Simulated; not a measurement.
The calculation used DFT PBE, scalar-relativistic, plane waves, PAW. Several structures of AsPb₄ were relaxed, and the powder pattern of one of them was computed from 10° to 70° in 2θ (λ = 1.5406 Å; lines under 1 % are left out).

Cu Kα1 powder pattern (kinematic, no thermal factors).
2θ (°) (relative intensity): 17.87 (4), 25.37 (84), 31.21 (2), 36.19 (100), 40.64 (1), 44.72 (26), 48.52 (1), 52.11 (18), 58.82 (35), 65.09 (38)

Question: Which structure gives it?
A. Space group Im-3m (No. 229), cubic, a = 7.015 Å. Around As lie 8 Pb at 3.04 Å; around Pb lie 2 As at 3.04 Å and 6 Pb at 3.51 Å.
B. Space group F-43m (No. 216), cubic, a = 11.076 Å. As has 4 Pb at 2.79 Å; around Pb lie 1 As at 2.79 Å and 3 Pb at 3.28 Å.
C. Space group P6/mmm (No. 191), hexagonal, a = 5.576 Å, c = 8.607 Å. As has 2 Pb at 2.68 Å and 6 Pb at 3.22 Å; Pb on a site of symmetry -6m2 has 3 As at 3.22 Å, 3 Pb at 3.22 Å and 6 Pb at 4.19 Å; Pb on a site of symmetry 6mm is surrounded by 1 As at 2.68 Å, 1 Pb at 3.24 Å and 6 Pb at 4.19 Å.
D. Space group I4/mmm (No. 139), tetragonal, a = 7.361 Å, c = 6.286 Å. As is surrounded by 4 Pb at 2.95 Å and 8 Pb at 3.87 Å; Pb is surrounded by 1 As at 2.95 Å, 4 Pb at 3.19–3.22 Å and 2 As at 3.87 Å.

Answer: A. Its strongest line, at 2θ = 36.19°, has d = λ/(2 sin θ) = 2.480 Å and is the (2 2 0) reflection of the conventional Im-3m cell with a = 7.015 Å. The others have their strongest lines at 13.8° (B); 32.1° (C); 24.2° (D).

The cells needn't be stable.
